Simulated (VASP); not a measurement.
# TiSe (F-43m) in VASP: notebook

One crystal, TiSe, is run at these levels: PBE+U; tasks: single point.

Program: VASP 6.6.1. These are calculated values, not measurements. Logs are shortened: lines on timing, memory, paths and dates and some standing lists are left out, and cuts for length are marked.

## (1) The structure

It takes space group F-43m (No. 216, cubic). Conventional cell: a = 6.206 Å, b = 6.206 Å, c = 6.206 Å, α = 90.00°, β = 90.00°, γ = 90.00°. Ti (site symmetry -43m) has 4 Se at 2.69 Å as nearest neighbours. Around Se (site symmetry -43m) lie 4 Ti at 2.69 Å.

The cell comes from a database or a generator and needn't be the stable form of this composition.

## (2) Single point, PBE+U, collinear spin, ferromagnetic start

File INCAR:

```
PREC     = Accurate       # precision mode
ENCUT    = 520            # plane-wave cutoff, eV
EDIFF    = 1E-6           # SCF threshold, eV
ISMEAR   = 0              # smearing method
SIGMA    = 0.05           # smearing width, eV
LREAL    = False          # projectors in reciprocal space
LASPH    = True           # aspherical terms in the spheres
NELM     = 60             # most SCF steps
ALGO     = Fast           # electronic algorithm
ISIF     = 2              # what is computed and relaxed
LWAVE    = False          # write WAVECAR
LCHARG   = False          # write CHGCAR
ISPIN    = 2              # spin polarisation
MAGMOM   = 1 0            # initial moments
LORBIT   = 11             # projections on sites
LMAXMIX  = 4              # l up to which the mixer works
LDAU     = True           # DFT+U
LDAUTYPE = 2            
LDAUL    = 2 -1           # shell
LDAUU    = 8 0            # U, eV
LDAUJ    = 0 0          
LDAUPRINT= 1            
GGA      = PE             # functional
NBANDS   = 20             # bands
```

File KPOINTS:

```
regular mesh
0
Gamma
  5 5 5
```

File POSCAR:

```
TiSe
1.0
    0.0000000000      3.1030036500      3.1030036500
    3.1030036500      0.0000000000      3.1030036500
    3.1030036500      3.1030036500      0.0000000000
Ti Se
1 1
Direct
    0.0000000000      0.0000000000      0.0000000000
    0.2500000000      0.2500000000      0.2500000000
```

Potentials or basis: VASP PAW PBE potentials, release 64 (Ti_sv, Se).

Run with:

```
> cat potpaw_PBE.64/Ti_sv/POTCAR potpaw_PBE.64/Se/POTCAR > POTCAR
> mpirun -np 1 vasp_std > vasp.out
```

OUTCAR:

```text
PREC = Accurate
   ENCUT = 520
   EDIFF = 1E-6
   ISMEAR = 0
   LREAL = False
   LASPH = True
   NELM = 60
   ISIF = 2
   ISPIN = 2
   LORBIT = 11
   GGA = PE

 ion  position               nearest neighbor table
   1  0.000  0.000  0.000-   2 2.69   2 2.69   2 2.69   2 2.69
   2  0.250  0.250  0.250-   1 2.69   1 2.69   1 2.69   1 2.69

  LATTYP: Found a face centered cubic cell.
 ALAT       =     6.2060073000

  Lattice vectors:

 A1 = (   0.0000000000,   3.1030036500,   3.1030036500)
 A2 = (   3.1030036500,   0.0000000000,   3.1030036500)
 A3 = (   3.1030036500,   3.1030036500,   0.0000000000)

Analysis of symmetry for initial positions (statically):
=====================================================================
 Subroutine PRICEL returns:
 Original cell was already a primitive cell.

 Routine SETGRP: Setting up the symmetry group for a
 face centered cubic supercell.

 Subroutine GETGRP returns: Found 24 space group operations
 (whereof 24 operations were pure point group operations)
 out of a pool of 48 trial point group operations.

The static configuration has the point symmetry T_d .

Analysis of symmetry for dynamics (positions and initial velocities):
=====================================================================
 Subroutine PRICEL returns:
 Original cell was already a primitive cell.

 Routine SETGRP: Setting up the symmetry group for a
 face centered cubic supercell.

 Subroutine GETGRP returns: Found 24 space group operations
 (whereof 24 operations were pure point group operations)
 out of a pool of 48 trial point group operations.

The dynamic configuration has the point symmetry T_d .

Analysis of structural, dynamic, and magnetic symmetry:
=====================================================================
 Subroutine PRICEL returns:
 Original cell was already a primitive cell.

 Routine SETGRP: Setting up the symmetry group for a
 face centered cubic supercell.

[... 159 lines left out ...]
  o =  0.0302  v =  0.0000  0.0000  0.0000  0.0000  0.0000  1.0000  0.0000  0.0000  0.0000  0.0000      0.0000  0.0000  0.0000  0.0000  0.0000  0.0000  0.0000  0.0000  0.0000  0.0000
  o =  0.3015  v =  0.0000 -0.0000 -1.0000 -0.0000 -0.0080  0.0000  0.0000  0.0000  0.0000  0.0000      0.0000  0.0000  0.0000  0.0000  0.0000  0.0000  0.0000  0.0000  0.0000  0.0000
  o =  0.3015  v =  0.0000 -0.0000  0.0080  0.0000 -1.0000  0.0000  0.0000  0.0000  0.0000  0.0000      0.0000  0.0000  0.0000  0.0000  0.0000  0.0000  0.0000  0.0000  0.0000  0.0000
  o =  0.3575  v =  1.0000  0.0000  0.0000  0.0000  0.0000  0.0000  0.0000  0.0000  0.0000  0.0000      0.0000  0.0000  0.0000  0.0000  0.0000  0.0000  0.0000  0.0000  0.0000  0.0000
  o =  0.3575  v =  0.0000  0.9412 -0.0000  0.3379 -0.0000  0.0000  0.0000  0.0000  0.0000  0.0000      0.0000  0.0000  0.0000  0.0000  0.0000  0.0000  0.0000  0.0000  0.0000  0.0000
  o =  0.3575  v =  0.0000  0.3379  0.0000 -0.9412 -0.0000  0.0000  0.0000  0.0000  0.0000  0.0000      0.0000  0.0000  0.0000  0.0000  0.0000  0.0000  0.0000  0.0000  0.0000  0.0000

 number of electron      18.0000000 magnetization       2.0002505

 Free energy of the ion-electron system (eV)
  ---------------------------------------------------
  ext. energy  EPLUGINS =         0.00000000
  ---------------------------------------------------
  free energy    TOTEN  =        -7.14011279 eV

  energy without entropy =       -7.13232163  energy(sigma->0) =       -7.13621721

 E-fermi :   4.0280     XC(G=0):  -8.5324

 val. band max:        4.0254963860   @ k =  -0.2000   0.2000   0.0000
 cond. band min:       4.0456176893   @ k =  -0.4000   0.2000   0.0000
 fundamental gap:      0.0201213033
 Fermi energy:         4.0280005516

 spin component 1

 k-point     1 :       0.0000    0.0000    0.0000
  band No.  band energies     occupation
      1     -55.5189      1.00000
      2     -31.7590      1.00000
      3     -31.7590      1.00000
      4     -31.7590      1.00000
      5      -9.9074      1.00000
      6       0.2203      1.00000
[... 206 lines left out ...]
      6      -0.8381      1.00000
[... 12 lines left out ...]
     19      14.0888      0.00000
     20      15.3980      0.00000
 Fermi energy:         4.0280005516

 spin component 2

 k-point     1 :       0.0000    0.0000    0.0000
  band No.  band energies     occupation
      1     -53.9318      1.00000
      2     -30.1664      1.00000
      3     -30.1664      1.00000
      4     -30.1664      1.00000
      5      -9.9778      1.00000
      6       0.8205      1.00000
[... 219 lines left out ...]
     19      14.8711      0.00000
     20      15.8150      0.00000

------------------------ aborting loop because EDIFF is reached ----------------------------------------

  FORCE on cell =-STRESS in cart. coord.  units (eV):
  Direction    XX          YY          ZZ          XY          YZ          ZX
  --------------------------------------------------------------------------------------
  -------------------------------------------------------------------------------------
  Total       -1.6049915     -1.6049915     -1.6049915      0.0000000      0.0000000      0.0000000
  in kB      -43.0334801    -43.0334801    -43.0334801      0.0000000      0.0000000      0.0000000
  external PRESSURE =     -43.0334801 kB  Pullay stress =       0.0000000 kB

 VOLUME and BASIS-vectors are now :
 -----------------------------------------------------------------------------
  energy-cutoff  :      520.00
  volume of cell :       59.76
      direct lattice vectors                 reciprocal lattice vectors
     0.000000000  3.103003650  3.103003650    -0.161134197  0.161134197  0.161134197
     3.103003650  0.000000000  3.103003650     0.161134197 -0.161134197  0.161134197
     3.103003650  3.103003650  0.000000000     0.161134197  0.161134197 -0.161134197

 POSITION                                       TOTAL-FORCE (eV/Angst)
 -----------------------------------------------------------------------------------
      0.00000      0.00000      0.00000        -0.000000     -0.000000     -0.000000
      1.55150      1.55150      1.55150         0.000000      0.000000      0.000000
 -----------------------------------------------------------------------------------
    total drift:                                0.000000      0.000000      0.000000

  FREE ENERGIE OF THE ION-ELECTRON SYSTEM (eV)
  ---------------------------------------------------
  free  energy   TOTEN  =        -7.1401127927 eV

  energy  without entropy=       -7.1323216338  energy(sigma->0) =       -7.13621721

 total charge

# of ion       s       p       d       tot
------------------------------------------
    1        2.147   6.049   1.769   9.965
    2        1.428   2.432   0.033   3.893
--------------------------------------------------
tot          3.575   8.482   1.802  13.858

 magnetization (x)

# of ion       s       p       d       tot
------------------------------------------
    1        0.024   0.014   1.557   1.595
    2       -0.012  -0.162   0.029  -0.145
--------------------------------------------------
tot          0.012  -0.148   1.586   1.451
```

stdout:

```text
POSCAR found type information on POSCAR TiSe
 POSCAR found :  2 types and       2 ions
 scaLAPACK will be used
 LDA part: xc-table for (Slater+PW92), standard interpolation
 POSCAR, INCAR and KPOINTS ok, starting setup
 FFT: planning ... GRIDC
 FFT: planning ... GRID_SOFT
 FFT: planning ... GRID
 WAVECAR not read
 entering main loop
```

Run time: 1.7 min. Hardware: 1 thread of AMD EPYC 7R13 (Zen 3), shared host; peak memory 0.21 GiB.

What came out:

```yaml
Free_energy: -7.1401 eV
Pressure: -4.3 GPa
Band_gap_on_the_k_mesh: none (metal or under the smearing width)
Net_moment: 2.00 μB per cell
Site_moments: Ti +1.59; Se -0.14 μB
Valence_electrons_inside_the_program's_atomic_spheres: Ti 9.96; Se 3.89
```

Eigenvalues of the final occupation matrices:
| site | spin | trace | eigenvalues |
| --- | --- | --- | --- |
| site 1 d | 1 | 1.68 | 0.30 0.30 0.36 0.36 0.36 |
| site 1 d | 2 | 0.11 | 0.01 0.01 0.03 0.03 0.03 |

## (3) Single point, PBE+U, collinear spin, antiferromagnetic start

File INCAR:

```
SYSTEM = TiSe
  PREC = Accurate
  ENCUT = 520
  EDIFF = 1E-6
  ISMEAR = 0
  SIGMA = 0.05
  LREAL = .False.
  LASPH = .True.
  NELM = 80
  ALGO = Fast
  ISIF = 2
  LWAVE = .False.
  LCHARG = .False.
  ISPIN = 2
  MAGMOM = 1 -1 0 0
  LORBIT = 11
  LMAXMIX = 4
  LDAU = .True.
  LDAUTYPE = 2
  LDAUL = 2 -1
  LDAUU = 8 0
  LDAUJ = 0 0
  LDAUPRINT = 1
  GGA = PE
```

File KPOINTS:

```
regular mesh
0
Gamma
  5 5 5
  0 0 0
```

File POSCAR:

```
TiSe
1.0
    6.2060073000      3.1030036500      3.1030036500
    3.1030036500      6.2060073000      3.1030036500
    3.1030036500      3.1030036500      6.2060073000
Ti Se
2 2
Direct
    0.0000000000      0.0000000000      0.0000000000
    0.5000000000      0.5000000000      0.5000000000
    0.1250000000      0.1250000000      0.1250000000
    0.6250000000      0.6250000000      0.6250000000
```

Potentials or basis: VASP PAW PBE potentials, release 64 (Ti_sv, Se).

Run with:

```
> cat potpaw_PBE.64/Ti_sv/POTCAR potpaw_PBE.64/Se/POTCAR > POTCAR
> mpirun -np 1 vasp_std > vasp.out
```

It took 29 min on 1 thread of AMD EPYC 7R13 (Zen 3), shared host; peak memory 0.63 GiB.

The run converged. Its results:

```yaml
Free_energy: -19.3244 eV
Pressure: 3.1 GPa
Band_gap_on_the_k_mesh: 2.50 eV
Net_moment: 0.00 μB per cell
Site_moments: Ti +1.76, -1.76; Se +0.01, -0.01 μB
Valence_electrons_inside_the_program's_atomic_spheres: Ti 10.12; Se 3.96
```

Levels at points of the mesh, in eV from the valence-band top:
Spin up:
```
           k point  band 16  band 17  band 18  band 19  band 20  band 21
(0.00, 0.00, 0.00)    -0.69    -0.24    -0.24     2.50     4.37     5.68
```
Spin down:
| k point | band 14 | band 15 | band 16 | band 17 | band 18 | band 19 | band 20 | band 21 | band 22 |
| --- | --- | --- | --- | --- | --- | --- | --- | --- | --- |
| (0.00, 0.00, 0.00) | -0.69 | -0.69 | -0.69 | -0.24 | -0.24 | 2.50 | 4.37 | 5.64 | 5.93 |

Eigenvalues of the final occupation matrices:
```csv
site,spin,trace,eigenvalues
site 1 d,1,1.85,0.04 0.04 0.04 0.87 0.87
site 1 d,2,0.10,0.01 0.01 0.03 0.03 0.03
site 2 d,1,0.10,0.01 0.01 0.03 0.03 0.03
site 2 d,2,1.85,0.04 0.04 0.04 0.87 0.87
```

Caveat: an odd mesh through Γ misses points on the zone boundary, where band edges often lie.

## (4) Single point, PBE+U, collinear spin, zero start

File INCAR:

```
  ALGO = Normal
  EDIFF = 1E-6
  ENCUT = 520
  GGA = PE
  ISIF = 2
  ISMEAR = 0
  ISPIN = 2
  LASPH = True
  LCHARG = True
  LDAU = True
  LDAUJ = 0 0
  LDAUL = 2 -1
  LDAUPRINT = 1
  LDAUTYPE = 2
  LDAUU = 8 0
  LELF = True
  LMAXMIX = 4
  LORBIT = 11
  LREAL = False
  LVHAR = True
  LWAVE = False
  MAGMOM = 0 0
  NELM = 100
  PREC = Accurate
  SIGMA = 0.05
```

File KPOINTS:

```
k-points
0
Gamma
  5 5 5
```

File POSCAR:

```
TiSe
1.0
    0.0000000000      3.1030036500      3.1030036500
    3.1030036500      0.0000000000      3.1030036500
    3.1030036500      3.1030036500      0.0000000000
Ti Se
1 1
Direct
    0.0000000000      0.0000000000      0.0000000000
    0.2500000000      0.2500000000      0.2500000000
```

Run with:

```
> cat potpaw_PBE.64/Ti_sv/POTCAR potpaw_PBE.64/Se/POTCAR > POTCAR
> mpirun -np 1 vasp_std > vasp.out
```

Wall time 40 s (1 thread of AMD EPYC 7R13 (Zen 3), shared host); peak memory 0.21 GiB.

The run converged. Its results:

```yaml
Free_energy: -6.5283 eV
Pressure: -7.1 GPa
Band_gap_on_the_k_mesh: none (metal or under the smearing width)
Net_moment: 0.00 μB per cell
Valence_electrons_inside_the_program's_atomic_spheres: Ti 9.85; Se 3.88
```

Levels at points of the mesh, in eV from the Fermi level:
Spin up:
| k point | band 7 | band 8 | band 9 | band 10 | band 11 | band 12 |
| --- | --- | --- | --- | --- | --- | --- |
| (0.00, 0.00, 0.00) | -4.24 | -4.24 | -0.65 | 1.13 | 1.13 | 1.75 |
Spin down:
```tsv
k point	band 7	band 8	band 9	band 10	band 11	band 12
(0.00, 0.00, 0.00)	-4.24	-4.24	-0.65	1.13	1.13	1.75
```

Eigenvalues of the final occupation matrices:
```
    site  spin  trace               eigenvalues
site 1 d     1   0.82  0.03 0.03 0.26 0.26 0.26
site 1 d     2   0.82  0.03 0.03 0.26 0.26 0.26
```

## (5) Single point, PBE+U, collinear spin, random start

File INCAR:

```
SYSTEM = TiSe
ALGO = Normal ; EDIFF = 1E-6
ENCUT = 520 ; GGA = PE
ISIF = 2 ; ISMEAR = 0
ISPIN = 2 ; LASPH = .TRUE.
LCHARG = .FALSE. ; LDAU = .TRUE.
LDAUJ = 0 0 ; LDAUL = 2 -1
LDAUPRINT = 1 ; LDAUTYPE = 2
LDAUU = 8 0 ; LMAXMIX = 4
LORBIT = 11 ; LREAL = .FALSE.
LWAVE = .FALSE. ; MAGMOM = 0.57 0
NBANDS = 20 ; NELM = 80
PREC = Accurate ; SIGMA = 0.05
```

File KPOINTS:

```
k-points
0
G
  5 5 5
  0 0 0
```

POSCAR is that of step 4.

Potentials or basis: VASP PAW PBE potentials, release 64 (Ti_sv, Se).

Run with:

```
> cat potpaw_PBE.64/Ti_sv/POTCAR potpaw_PBE.64/Se/POTCAR > POTCAR
> mpirun -np 1 vasp_std > vasp.out
```

OUTCAR:

```text
SYSTEM = TiSe
   EDIFF = 1E-6
   ENCUT = 520
   GGA = PE
   ISIF = 2
   ISMEAR = 0
   ISPIN = 2
   LASPH = .TRUE.
   LORBIT = 11
   LREAL = .FALSE.
   NELM = 80
   PREC = Accurate

 ion  position               nearest neighbor table
   1  0.000  0.000  0.000-   2 2.69   2 2.69   2 2.69   2 2.69
   2  0.250  0.250  0.250-   1 2.69   1 2.69   1 2.69   1 2.69

  LATTYP: Found a face centered cubic cell.
 ALAT       =     6.2060073000

  Lattice vectors:

 A1 = (   0.0000000000,   3.1030036500,   3.1030036500)
 A2 = (   3.1030036500,   0.0000000000,   3.1030036500)
 A3 = (   3.1030036500,   3.1030036500,   0.0000000000)
[... 694 lines left out ...]

 VOLUME and BASIS-vectors are now :
 -----------------------------------------------------------------------------
  energy-cutoff  :      520.00
  volume of cell :       59.76
      direct lattice vectors                 reciprocal lattice vectors
     0.000000000  3.103003650  3.103003650    -0.161134197  0.161134197  0.161134197
     3.103003650  0.000000000  3.103003650     0.161134197 -0.161134197  0.161134197
     3.103003650  3.103003650  0.000000000     0.161134197  0.161134197 -0.161134197

 POSITION                                       TOTAL-FORCE (eV/Angst)
 -----------------------------------------------------------------------------------
      0.00000      0.00000      0.00000         0.000000      0.000000      0.000000
      1.55150      1.55150      1.55150        -0.000000     -0.000000     -0.000000
 -----------------------------------------------------------------------------------
    total drift:                                0.000000      0.000000      0.000000

  FREE ENERGIE OF THE ION-ELECTRON SYSTEM (eV)
  ---------------------------------------------------
  free  energy   TOTEN  =        -7.1401114483 eV

  energy  without entropy=       -7.1323117798  energy(sigma->0) =       -7.13621161

 total charge

# of ion       s       p       d       tot
------------------------------------------
    1        2.147   6.049   1.769   9.965
    2        1.428   2.432   0.033   3.893
--------------------------------------------------
tot          3.575   8.482   1.802  13.858

 magnetization (x)

# of ion       s       p       d       tot
------------------------------------------
    1        0.024   0.014   1.557   1.596
    2       -0.012  -0.162   0.029  -0.145
--------------------------------------------------
tot          0.012  -0.148   1.586   1.451
```

stdout:

```text
POSCAR found type information on POSCAR TiSe
 POSCAR found :  2 types and       2 ions
 scaLAPACK will be used
 LDA part: xc-table for (Slater+PW92), standard interpolation
 POSCAR, INCAR and KPOINTS ok, starting setup
 FFT: planning ... GRIDC
 FFT: planning ... GRID_SOFT
 FFT: planning ... GRID
 WAVECAR not read
 entering main loop
```

It took 66 s on 1 thread of AMD EPYC 7R13 (Zen 3), shared host; peak memory 0.21 GiB.

What came out:

```yaml
Free_energy: -7.1401 eV
Pressure: -4.3 GPa
Band_gap_on_the_k_mesh: none (metal or under the smearing width)
Net_moment: 2.00 μB per cell
Site_moments: Ti +1.60; Se -0.14 μB
Valence_electrons_inside_the_program's_atomic_spheres: Ti 9.96; Se 3.89
```

Levels at points of the mesh, in eV from the Fermi level:
Spin up:
```tsv
k point	band 6	band 7	band 8	band 9	band 10	band 11	band 12	band 13	band 14	band 15
(0.00, 0.00, 0.00)	-3.81	-3.81	-3.81	-0.40	-0.04	-0.04	1.87	1.87	1.87	5.06
```
Spin down:
| k point | band 4 | band 5 | band 6 | band 7 | band 8 | band 9 | band 10 | band 11 | band 12 | band 13 |
| --- | --- | --- | --- | --- | --- | --- | --- | --- | --- | --- |
| (0.00, 0.00, 0.00) | -34.19 | -14.01 | -3.21 | -3.21 | -3.21 | 0.43 | 2.99 | 2.99 | 4.89 | 4.89 |

Eigenvalues of the final occupation matrices:
| site | spin | trace | eigenvalues |
| --- | --- | --- | --- |
| site 1 d | 1 | 1.68 | 0.30 0.30 0.36 0.36 0.36 |
| site 1 d | 2 | 0.11 | 0.01 0.01 0.03 0.03 0.03 |

The state reached can hang on the start; a lower one may exist.

## (6) The reference run

An earlier run on the cell as given: functional PBE; potentials or basis VASP PAW PBE potentials, release 64 (Ti_sv, Se); cutoff 520 eV; k mesh 8 × 8 × 8; occupations fermi-dirac, width 0.05 eV; no spin polarisation.

- Pressure: -9.8 GPa
- Band gap on the k mesh: none (metal or under the smearing width)

## (7) Summary

| level | spin | U | k mesh | smearing | supercell matrix | gap on the mesh (eV) | pressure (GPa) | moment (μB) |
| --- | --- | --- | --- | --- | --- | --- | --- | --- |
| PBE+U | collinear, ferromagnetic start | Ti d U = 8 eV | 5 × 5 × 5 | gaussian 0.05 eV | - | none | -4.3 | 2.00 |
| PBE+U | collinear, antiferromagnetic start | Ti d U = 8 eV | 5 × 5 × 5 | gaussian 0.05 eV | [0, 1, 1, 1, 0, 1, 1, 1, 0] | 2.50 | 3.1 | 0.00 |
| PBE+U | collinear, zero start | Ti d U = 8 eV | 5 × 5 × 5 | gaussian 0.05 eV | - | none | -7.1 | 0.00 |
| PBE+U | collinear, random start | Ti d U = 8 eV | 5 × 5 × 5 | gaussian 0.05 eV | - | none | -4.3 | 2.00 |
| PBE | off | - | 8 × 8 × 8 | fermi-dirac 0.05 eV | - | none | -9.8 | - |

Alike in all rows: task single point; potentials or basis VASP PAW PBE potentials, release 64 (Ti_sv, Se); cell as given; cutoff (eV) 520.

On the cell as given the gap runs from zero (PBE+U) to 2.50 eV (PBE+U); the meshes differ, which moves gaps too. The pressure there spans -9.8 GPa (PBE) to 3.1 GPa (PBE+U); a positive pressure means that this level wants a larger cell, a negative one a smaller.

Caveats: an odd mesh through Γ misses points on the zone boundary, where band edges often lie (some runs).

Total energies depend on the potentials used, so only differences within one code and one set of settings carry meaning.
